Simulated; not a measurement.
# What a change of settings does to a run on BaTe

The cell was built from the CsCl type and relaxed in the same program; it needn't be a known or the stable phase. The listed cell was then made from it by scaling, straining or moving an atom.

First run: DFT, PBE, PAW with the program's default frozen-core files, scalar-relativistic.

Command: `dft run input.yaml --threads 1 --pin off --max-ram 2048MiB --backend cpu --events-out ev --progress --plain --runs-dir out` The run took 5 s on 1 thread of Arm Neoverse V1 (shared host), peak memory 0.41 GiB.

```yaml
crystal:
  lattice:
    - [4.2138837783, 0.0, 0.0]
    - [0.0, 4.2138837783, 0.0]
    - [0.0, 0.0, 4.2138837783]
  atoms:
    - { symbol: Ba, position: [0.0, 0.0, 0.0] }
    - { symbol: Te, position: [0.5, 0.5, 0.5] }
kpoints:
  mp_grid: { grid: [9, 9, 9] }
scf:
  occupations: { method: fermi_dirac, width: 0.05 }
hamiltonian:
  xc: pbe
  pseudopotentials: { kind: paw }
output:
  forces: true
  stress: true
  eigenvalues: true
  efg: { contact_densities: true }
```

Result: converged; pressure 0.70 GPa; gap on the k mesh 0.88 eV (the mesh can miss the band edges); 6 SCF iterations.

Spin–orbit coupling is left out, though it moves levels of the heavy atoms by tenths of an eV or more.

The input is then changed:

```diff
@@ -19,3 +19,7 @@
   eigenvalues: true
   efg: { contact_densities: true }
+basis:
+  ecutrho_ratio: 12
+  ecutwfc: "200 eV"
+accuracy: high
```

(1) What does the second run give?

## Answers

(1) It converged; energy at zero smearing +4020.4 meV/atom from the first run; pressure -0.45 GPa; gap on the k mesh 0.92 eV (the mesh can miss the band edges); 8 SCF iterations.
